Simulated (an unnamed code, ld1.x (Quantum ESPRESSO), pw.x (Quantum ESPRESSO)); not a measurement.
## From atom to crystal: ultrasoft potential for tungsten (W)

ld1.x (Quantum ESPRESSO) 7.5 input, shortened:

```
&input
   title='W', zed=74., rel=1, dft='PBE', iswitch=3,
   config='[Xe] 4f14 5d4 6s2 6p0'
 /
 &inputp
   pseudotype=3, tm=.true., lloc=-1, rcloc=2.50,
   nlcc=.true., new_core_ps=.true., rcore=1.15,
   which_augfun='PSQ', rmatch_augfun_nc=.true.
 /
6
6S  1  0   2.00   0.00  2.35  2.60  0.0
6S  1  0   0.00   0.75  2.35  2.60  0.0
6P  2  1   0.00   0.00  2.80  3.25  0.0
6P  2  1   0.00   0.90  2.80  3.25  0.0
5D  3  2   4.00   0.00  1.85  2.20  0.0
5D  3  2   0.00   3.45  1.85  2.20  0.0
 &test
   configts(1)='5d4 6s2 6p0'
 /
```

Atomic tests: cutoffs needed: 18 Ry and 30 Ry (the cutoffs (Ry, on a coarse ladder) from which the occupation-weighted sum of valence levels, in a spherical-Bessel basis at the reference potential, stays within 10 and 1 mRy of its value at 400 Ry); ghost test: no extra level below or beside the all-electron valence levels (s, p, d, f tested) (spherical-Bessel basis up to 400 Ry, 20 bohr box); largest excitation error: -1536 meV (all-electron minus pseudo) for 5d2 6s0 6p0, out of 7 test configurations.

Crystal test: sc W in pw.x 7.5, no spin, 12³ k-points, Fermi–Dirac smearing 0.01 Ry, cutoffs 40/320 Ry. The reference is all-electron LAPW (unnamed code) with the same functional, mesh and smearing; V0 and B0 come from Birch–Murnaghan fits to the pressures at five volumes. Errors are pseudo minus all-electron; Δ is the rms difference of the E(V) curves that follow from these fits, minima aligned, over ±6 % about the mean V0. Mesh and smearing are coarse, so the numbers serve the comparison and aren't converged zero-temperature values; the lattice is a test structure that the element need not adopt.

All-electron: a0 = 2.638 Å (V0 = 18.36 Å³/atom), B0 = 216.4 GPa.

Task: How far does the potential miss the all-electron equation of state?

Result: mean pressure error (GPa): +5.61; a0 (Å): 2.659; a0 error (%): +0.81; B0 error (%): +5.0; Δ (meV/atom): 22.3. The largest radius (3.25 bohr) exceeds half the bond length (2.50 bohr), so the spheres overlap, which is one possible source of error among others. This is a poor potential for the solid.

```json
{"V (Å³/atom)": "17.612", "P all-electron (GPa)": "9.79", "P pseudo (GPa)": "17.27"}
{"V (Å³/atom)": "18.076", "P all-electron (GPa)": "3.46", "P pseudo (GPa)": "9.87"}
{"V (Å³/atom)": "18.539", "P all-electron (GPa)": "-2.09", "P pseudo (GPa)": "3.40"}
{"V (Å³/atom)": "19.002", "P all-electron (GPa)": "-6.95", "P pseudo (GPa)": "-2.27"}
{"V (Å³/atom)": "19.466", "P all-electron (GPa)": "-11.21", "P pseudo (GPa)": "-7.22"}
```

Task: At the middle volume, how do free energy and pressure move when the wave cutoff is lowered (ecutrho held at 320 Ry)?

Result:

| cutoff (Ry) | shift of F (meV/atom) | shift of P (GPa) |
| --- | --- | --- |
| 18 | +217.6 | -11.98 |
| 24 | +20.1 | +0.13 |
| 32 | +7.6 | -0.29 |

Input at the middle volume:

```
&control
  calculation='scf', prefix='x', pseudo_dir='./', outdir='./tmp', tstress=.true., disk_io='low'
/
&system
  ibrav=0, nat=1, ntyp=1, ecutwfc=40, ecutrho=320, nbnd=10,
  occupations='smearing', smearing='fd', degauss=0.01
/
&electrons
  conv_thr=1e-09, mixing_beta=0.4, electron_maxstep=70
/
ATOMIC_SPECIES
W 1.0 W.UPF
CELL_PARAMETERS angstrom
  2.64664343 0.00000000 0.00000000
  0.00000000 2.64664343 0.00000000
  0.00000000 0.00000000 2.64664343
ATOMIC_POSITIONS crystal
W 0.0000 0.0000 0.0000
K_POINTS automatic
12 12 12 0 0 0
```

```bash
pw.x < W.scf.in > W.scf.out
```

Lines of the output:

```
Message from routine setup:
     using ibrav=0 with symmetry is DISCOURAGED, use correct ibrav instead
     lattice parameter (alat)  =       5.0014  a.u.
     unit-cell volume          =     125.1074 (a.u.)^3
     number of electrons       =         6.00
     number of Kohn-Sham states=           10
     kinetic-energy cutoff     =      40.0000  Ry
     charge density cutoff     =     320.0000  Ry
     scf convergence threshold =      1.0E-09
     Exchange-correlation= PBE
     number of k points=    84  Fermi-Dirac smearing, width (Ry)=  0.0100
     iteration #  1     ecut=    40.00 Ry     beta= 0.40
     total energy              =     -56.90487410 Ry
     estimated scf accuracy    <       0.01866862 Ry
     iteration #  2     ecut=    40.00 Ry     beta= 0.40
     total energy              =     -56.90349614 Ry
     estimated scf accuracy    <       0.00615204 Ry
     iteration #  3     ecut=    40.00 Ry     beta= 0.40
     total energy              =     -56.90358283 Ry
     estimated scf accuracy    <       0.00007599 Ry
     iteration #  4     ecut=    40.00 Ry     beta= 0.40
     total energy              =     -56.90359600 Ry
     estimated scf accuracy    <       0.00000020 Ry
     iteration #  5     ecut=    40.00 Ry     beta= 0.40
     total energy              =     -56.90359645 Ry
     estimated scf accuracy    <       0.00000006 Ry
     iteration #  6     ecut=    40.00 Ry     beta= 0.40
     total energy              =     -56.90359646 Ry
     estimated scf accuracy    <       0.00000001 Ry
     iteration #  7     ecut=    40.00 Ry     beta= 0.40
     the Fermi energy is    12.6698 ev
!    total energy              =     -56.90359646 Ry
     estimated scf accuracy    <          5.1E-11 Ry
     smearing contrib. (-TS)   =      -0.00266989 Ry
     The total energy is F=E-TS. E is the sum of the following terms:
     one-electron contribution =      10.50816907 Ry
     hartree contribution      =       0.78348563 Ry
     xc contribution           =     -47.76988534 Ry
     ewald contribution        =     -20.42269593 Ry
     convergence has been achieved in   7 iterations
          total   stress  (Ry/bohr**3)                   (kbar)     P=       33.97
```

The run at the middle volume (84 k-points, 7 iterations) took about 6.8 s on one core of a shared host (Neoverse-V1, 32 threads, 247 GiB, load 43).
